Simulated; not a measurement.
## Structure optimisation: niobium, beta-Sn type

Level of theory: DFT, LDA (PW92), plane waves (420 eV) with PAW, scalar-relativistic. The PAW files were generated under PBE, with cores re-solved for the functional.

k-point mesh 13×13×9, Fermi-Dirac smearing 0.1 eV, no spin polarisation. Cell and atoms relax.

Starting structure:

```yaml
crystal:
  lattice:
    - [-2.58551, 2.58551, 1.41169]
    - [2.58551, -2.58551, 1.41169]
    - [2.58551, 2.58551, -1.41169]
  atoms:
    - { symbol: Nb, position: [0.00000, 0.00000, 0.00000] }
    - { symbol: Nb, position: [0.75000, 0.25000, 0.50000] }
```

What cell does the relaxation end in?

Fddd with a = 2.700 Å, b = 5.335 Å, c = 9.694 Å; 17.46 Å³ per atom against 18.87 at the start (-7.5 %).

The cell has left the beta-Sn structure type; it ends in Fddd.

How much energy does the relaxation gain?

471.1 meV per atom.

The k-point mesh keeps fewer symmetry operations than the starting structure has, so the cell can leave it.

The run behind this (2 atoms in its input) took 2.8 min of wall time on 2 threads (processor not recorded). The program was a development build.
